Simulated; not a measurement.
## Equation of state of cobalt, diamond

The calculation used an electronic-structure code, DFT, revPBE, plane waves (420 eV) with PAW, scalar-relativistic. (PAW data from PBE, frozen cores regenerated.)

The cell is scaled uniformly from the relaxed one, with fractional coordinates and shape fixed. Energies are extrapolated to zero smearing, pressures are those at the given smearing. Magnetic state: spin not included. Spin polarisation is off; a magnetic state may lie lower.

| V (Å³/atom) | E − E₀ (meV/atom) | P (GPa) |
| --- | --- | --- |
| 13.418 | 99.3 | 20.93 |
| 14.028 | 38.9 | 12.29 |
| 14.638 | 7.8 | 5.43 |
| 15.248 | 0.1 | -0.03 |
| 15.858 | 11.0 | -4.37 |
| 16.468 | 36.6 | -7.81 |
| 17.078 | 74.0 | -10.53 |

**Question.** Fit a third-order Birch-Murnaghan equation.

**Answer.** V₀ = 15.17 Å³/atom, B₀ = 124 GPa, B₀′ = 4.7.

Run times: 7 timed runs behind this (revPBE equation of state; inputs of 2 atoms) took 0.63 to 0.86 s of wall time each (median 0.73 s), on 2 threads of Intel Xeon 6975P-C (Granite Rapids). The hosts were shared, and the program was a development build.
